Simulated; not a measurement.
The calculation used an electronic-structure code, DFT PBE, scalar-relativistic, plane waves, PAW. Settings: cutoff 420 eV, Γ-centred meshes spaced at most about 0.3 Å⁻¹, and about 0.25 Å⁻¹ or finer for metals (2π included), Gaussian smearing. No spin polarisation.

Each guess is relaxed in cell and atoms at zero pressure, on a coarse mesh first where it starts far from rest and then on a converged one. The steps can't lower the symmetry of the start, but it can rise. Energies are static (0 K, no zero-point motion).

Two unrelaxed guesses for Ga2PdS3:

A.

Space group P6/mmm (No. 191). a = 4.619 Å, b = 4.619 Å, c = 8.193 Å, α = 90.00°, β = 90.00°, γ = 120.00°
```json
{"atom": "Ga", "site": "2c", "symmetry": "-6m2", "x": "0.3333", "y": "0.6667", "z": "0.0000"}
{"atom": "Pd", "site": "1a", "symmetry": "6/mmm", "x": "0.0000", "y": "0.0000", "z": "0.0000"}
{"atom": "S", "site": "2e", "symmetry": "6mm", "x": "0.0000", "y": "0.0000", "z": "0.2256"}
{"atom": "S", "site": "1b", "symmetry": "6/mmm", "x": "0.0000", "y": "0.0000", "z": "0.5000"}
```

B.

Space group P-4m2 (No. 115). a = 3.834 Å, b = 3.834 Å, c = 8.447 Å, α = 90.00°, β = 90.00°, γ = 90.00°
```json
{"atom": "Ga", "site": "2g", "symmetry": "2mm.", "x": "0.0000", "y": "0.5000", "z": "0.7315"}
{"atom": "Pd", "site": "1a", "symmetry": "-4m2", "x": "0.0000", "y": "0.0000", "z": "0.0000"}
{"atom": "S", "site": "2g", "symmetry": "2mm.", "x": "0.0000", "y": "0.5000", "z": "0.3835"}
{"atom": "S", "site": "1b", "symmetry": "-4m2", "x": "0.5000", "y": "0.5000", "z": "0.0000"}
```

Task: Which guess leads to the lower structure, and by how much?

Result: B ends lower, by 0.47 eV/atom. A: P6/mmm at 25.2 Å³/atom → P6/mmm at 27.7 Å³/atom; B: P-4m2 at 20.7 Å³/atom → P-4m2 at 18.6 Å³/atom. Counting S atoms around Ga and Pd (those within 1.25 times the shortest such distance or 1.15 times the sum of covalent radii, 1.27 where that leaves under three; a plus sign parts nearer from farther groups; the shortest distance is added where it exceeds 1.18 times the sum of covalent radii), the end of A has Ga 6 from 3.6 Å, Pd 2 and the end of B has Ga 4+2, Pd 4. The end of A holds S–S units of three or more atoms (shortest 2.10 Å); in the end of B the shortest S–S distance is 3.42 Å. End of A. Conventional cell: a = 4.588 Å, c = 9.101 Å. Ga is surrounded by 3 Pd at 2.65 Å and 3 Ga at 2.65 Å; Pd is surrounded by 2 S at 2.45 Å and 6 Ga at 2.65 Å; around S on a site of symmetry 6mm lie 1 S at 2.10 Å and 1 Pd at 2.45 Å; 1 more site not described. End of B. Conventional cell: a = 3.419 Å, c = 9.541 Å. Ga is surrounded by 4 S at 2.52 Å, 2 Pd at 3.09 Å and 2 S at 3.09 Å; Pd has 4 S at 2.42 Å; S on a site of symmetry 2mm is surrounded by 4 Ga at 2.52 Å; 1 more site not described.

Ends held by symmetry can be saddle points. No dispersion correction is applied, so the spacing and binding between layers, chains or molecules are poorly described (P-4m2), and this can change margins and order among such cells.
